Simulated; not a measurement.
## Structures of TaGe3: which is lowest?

Plane-wave DFT with scalar-relativistic PAW potentials, cutoff 420 eV, Γ-centred meshes chosen by cell and gap, Gaussian smearing with energies taken to zero width. Every cell was relaxed (cell and atoms) in a run of its own, within the symmetry of its start. Functional: PBE.

Relaxed structures (starts from databases or built by putting these elements on another compound's sites):
A. Pm-3m, 4 atoms in the computed cell, a = 4.124 Å; sites (symmetry × multiplicity) Ta m-3m × 1, Ge 4/mm.m × 3; start: built
B. Fm-3m, 4 atoms in the computed cell, a = 6.615 Å; sites (symmetry × multiplicity) Ta m-3m × 4, Ge -43m × 8 + m-3m × 4; start: built
C. I4/mmm, 4 atoms in the computed cell, a = 3.902 Å, c = 9.206 Å; sites (symmetry × multiplicity) Ta 4/mmm × 2, Ge -4m2 × 4 + 4/mmm × 2; start: built

**Question.** Rank them by energy. Could pressure change the order?

**Answer.**
| structure | group | E − E(lowest) (meV/atom) | V (Å³/atom) | gap on mesh (eV) |
| --- | --- | --- | --- | --- |
| C | I4/mmm | 0.0 | 17.52 | 0.00 |
| A | Pm-3m | 149 | 17.54 | 0.00 |
| B | Fm-3m | 239 | 18.09 | 0.00 |

C is lowest, 149 meV/atom under A. The two lowest differ in volume by under 3 %, too little for a first-order estimate of what pressure does to that pair (other pairs aren't weighed here); with rigid cells even 3 % in favour of the higher one would need about 45 GPa. Other structures may lie lower than all of these, and vibrations aren't counted.

Spin-orbit coupling is left out, which matters for the bands of heavy elements.

Run times: 3 timed runs behind this (PBE cell relaxation; inputs of 4 atoms) needed 49 s to 6.3 min of wall time each, on one thread of Arm Neoverse V1 or Intel Xeon Platinum 8259CL (Skylake/Cascade Lake). Launch command: `dft run input.yaml --threads 1 --pin off --max-ram 2560MiB --backend cpu --events-out ev --progress --plain --runs-dir out`. The hosts were shared with other jobs. The program was a development build.
